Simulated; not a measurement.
Theory: DFT PBE, scalar-relativistic, plane waves, PAW. Settings: cutoff 420 eV, Γ-centred meshes spaced at most about 0.3 Å⁻¹, and about 0.25 Å⁻¹ or finer for metals (2π included), Gaussian smearing. No spin polarisation in the final relaxations.

Each of these unrelaxed guesses is relaxed in cell and atoms within its symmetry. A guess keeps its type if space group and coordination stay and the shape of the cell changes little (axis ratios within about 15 %, angles within 6°); the volume may change.

1. Si5C

```cif
data_structure
_symmetry_space_group_name_H-M 'F-43m'
_symmetry_Int_Tables_number 216
_cell_length_a 7.3560
_cell_length_b 7.3560
_cell_length_c 7.3560
_cell_angle_alpha 90.000
_cell_angle_beta 90.000
_cell_angle_gamma 90.000
_cell_volume 398.04
loop_
_atom_site_label
_atom_site_type_symbol
_atom_site_symmetry_multiplicity
_atom_site_Wyckoff_symbol
_atom_site_fract_x
_atom_site_fract_y
_atom_site_fract_z
_atom_site_occupancy
Si1 Si 4 c 0.25000 0.25000 0.25000 1
Si2 Si 16 e 0.62500 0.12500 0.12500 1
C1 C 4 a 0.00000 0.00000 0.00000 1
```

2. CdSe3S

```cif
data_structure
_symmetry_space_group_name_H-M 'P-6m2'
_symmetry_Int_Tables_number 187
_cell_length_a 4.8328
_cell_length_b 4.8328
_cell_length_c 6.0389
_cell_angle_alpha 90.000
_cell_angle_beta 90.000
_cell_angle_gamma 120.000
_cell_volume 122.15
loop_
_atom_site_label
_atom_site_type_symbol
_atom_site_symmetry_multiplicity
_atom_site_Wyckoff_symbol
_atom_site_fract_x
_atom_site_fract_y
_atom_site_fract_z
_atom_site_occupancy
Cd1 Cd 1 a 0.00000 0.00000 0.00000 1
Se1 Se 2 h 0.33333 0.66667 0.74495 1
Se2 Se 1 b 0.00000 0.00000 0.50000 1
S1 S 1 f 0.66667 0.33333 0.50000 1
```

**Question.** Which keep their type?

**Answer.** Guess 1 keeps its type.

| guess | kept | start group | end group | V start (Å³/atom) | V end | b/a and c/a, end over start | nearest neighbours start | nearest neighbours end |
| --- | --- | --- | --- | --- | --- | --- | --- | --- |
| 1 | yes | F-43m | F-43m | 16.6 | 14.4 | 1.00, 1.00 | C 16, Si 6/16 | C 16, Si 6/16 |
| 2 | no | P-6m2 | P-6m2 | 24.4 | 27.9 | 1.00, 1.65 | Cd 8, S 9, Se 11 | Cd 6, S 3, Se 3/4 |

Neighbours count within 15 % of an atom's shortest distance; end groups are read at 0.02 Å (0.05 Å in metals).

No dispersion correction is applied, so the spacing and binding between layers, chains or molecules are poorly described (CdSe3S P-6m2). A magnetic state wasn't ruled out in cells without spin, among them CdSe3S P-6m2. Cells relaxed within their symmetry can be saddle points.

In counts of neighbours, a slash parts the counts of unlike sites.

Time and hardware: of two of the runs behind this (PBE cell relaxation; inputs of 5 to 6 atoms), the shorter took 9.6 s of wall time and the longer 3.6 min, on one thread of AMD EPYC 9B45 (Zen 5) or Intel Xeon Platinum 8259CL (Skylake/Cascade Lake). Launch command: `dft run input.yaml --threads 1 --pin off --max-ram 2560MiB --backend cpu --events-out ev --progress --plain --runs-dir out`. The hosts were shared, so the times are rough. The program was a development build.
